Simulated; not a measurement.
# NaNO2: a single-point run

Wanted: a converged single-point run for NaNO2, and a check of what comes out. The structure is shown as the input types it.

The COD entry's cell or inner coordinates are ideal or old and differ from later refinements, so a difference from it is no clean test against experiment.

Computed with an electronic-structure code (density functional or hybrid calculation with the settings of its input, plane waves (as first typed), unless a step's input says otherwise).

## Step 1: The starting structure

Symmetry: Imm2, No. 44, orthorhombic system. Conventional cell: a = 3.486 Å, b = 5.389 Å, c = 5.514 Å, α = 90.00°, β = 90.00°, γ = 90.00°. Around Na (site symmetry mm2) lie 6 O at 2.44 to 2.51 Å and 1 N at 2.56 Å. N (site symmetry mm2) has 2 O at 1.26 Å as nearest neighbours. Around O (site symmetry m) lie 1 N at 1.26 Å.

The cell carries a charge of +0.1 e.

Structure file:

```cif
data_structure
_symmetry_space_group_name_H-M 'P 1'
_symmetry_Int_Tables_number 1
_cell_length_a 4.2308
_cell_length_b 4.2308
_cell_length_c 4.2308
_cell_angle_alpha 131.337
_cell_angle_beta 100.876
_cell_angle_gamma 98.675
_cell_volume 51.80
loop_
_atom_site_label
_atom_site_type_symbol
_atom_site_fract_x
_atom_site_fract_y
_atom_site_fract_z
_atom_site_occupancy
Na1 Na 0.57630 0.57630 0.00000 1
N1 N 0.11231 0.11231 0.00000 1
O1 O 0.18463 0.98870 0.19593 1
O2 O 0.79277 0.98870 0.80407 1
```

## Step 2: Running it

input.yaml reads:

```yaml
crystal:
  lattice:
    - [-1.7431625297, 2.6946445202, 2.7567988359]
    - [1.7431625297, -2.6946445202, 2.7567988359]
    - [1.7431625297, 2.6946445202, -2.7567988359]
  atoms:
    - { symbol: Na, position: [0.5762957821, 0.5762957821, 0.0] }
    - { symbol: "N", position: [0.1123104086, 0.1123104086, 0.0] }
    - { symbol: O, position: [0.1846250623, -0.0113030954, 0.1959281577] }
    - { symbol: O, position: [0.792768747, -0.0113030954, 0.8040718423] }
kpoints:
  mp_grid: { grid: [6, 6, 6] }
hamiltonian:
  xc: pbe
scf:
  occupations: { method: fixed }
  n_extra_bands: 5
  max_iter: 64
output:
  forces: true
  stress: true
  eigenvalues: true
total_charge: 0.1
```

The run is started by

```console
> dft run input.yaml --threads 4 --pin off --max-ram 3686MiB --backend cpu --events-out ev --progress --plain --runs-dir out
```

Q: Will this input give a usable result? If not, why, and what should change?

Nothing was computed: the input was turned down at the start. Its message: «inconsistent input (total_charge, scf.occupations.method): 0.1 gives a fractional electron count (25.900) which fixed/explicit occupations and the σ = 0 step fill (a smearing width below the step floor) cannot realise ...»

The typed charge leaves an electron count that fixed occupations can't fill in whole bands.

Remedy: remove the charge, or use smearing if the charged cell is meant.

The run behind this (4 atoms in its input) lasted 0.03 s of wall time on 4 threads (processor not recorded). The program was a development build.
